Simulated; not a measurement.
HfTe2 (CdI2-type structure)

Computed with an electronic-structure code (plane waves, PAW, 420 eV cutoff): PBE, scalar-relativistic, no spin polarisation, Γ-centred 7×7×4 mesh, 0.05 eV Gaussian smearing; PAW files: the program's generated set soft_2.

```xyz
6
Lattice="3.9814 0.0000 0.0000 -3.9814 6.8961 0.0000 0.0000 0.0000 7.1815" Properties=species:S:1:pos:R:3 pbc="T T T"
Hf    0.0000    0.0000    0.0000
Te    0.0000    2.2987    1.7687
Te    1.9907    1.1493    5.4129
Hf   -1.9907    3.4480    0.0000
Te   -1.9907    5.7467    1.7687
Te    0.0000    4.5974    5.4129
```

The start was a prototype's sites filled with these elements, not a measured cell.

The cell above (space group P-3m1 at a tolerance of 0.05 Å) comes from a relaxation within its symmetry on a finer mesh. All atoms were then moved at random (spread 0.10 Å) and the cell was relaxed without symmetry.

Does the structure survive?

Nothing lower is found: the energy ends 0.2 meV/atom under the undisturbed cell, though at a tolerance of 0.05 Å the end reads as P2/c, so the landscape is flat or the relaxation stopped short. The test covers only distortions that fit this cell.

| step (a selection, trial steps included) | E − E(end) (meV/atom) |
| --- | --- |
| 1 | 130.1 |
| 2 | 13.7 |
| 3 | 2.0 |
| 4 | 0.6 |
| 5 | 0.3 |
| 6 | 0.1 |
| 7 | 0.1 |
| 8 | 0.0 |
| 9 | 0.0 |
| 10 | 0.0 |
| 11 | 0.0 |
| 12 | 0.0 |

Scalar-relativistic only: spin–orbit splittings of the heavy atoms' levels are missing. The structure is built of weakly bound layers, and this functional has no dispersion term, so their spacing and all that hangs on it (volume, the soft elastic constants, low modes, dielectric constants) are poorly given. The k-mesh is coarse, so small energy differences aren't converged.

Wall-clock times with 6 atoms in the input, where recorded: PBE single point, 5.4 s; PBE cell relaxation, 3.7 min. They ran on 2 threads of AMD EPYC 9R45 (Zen 5). Launch command: `dft run input.yaml --threads 2 --pin off --max-ram 2662MiB --backend cpu --events-out ev --progress --plain --runs-dir out`. Each time covers all that its run computed. The hosts were shared, so the times are rough. The program was a development build.
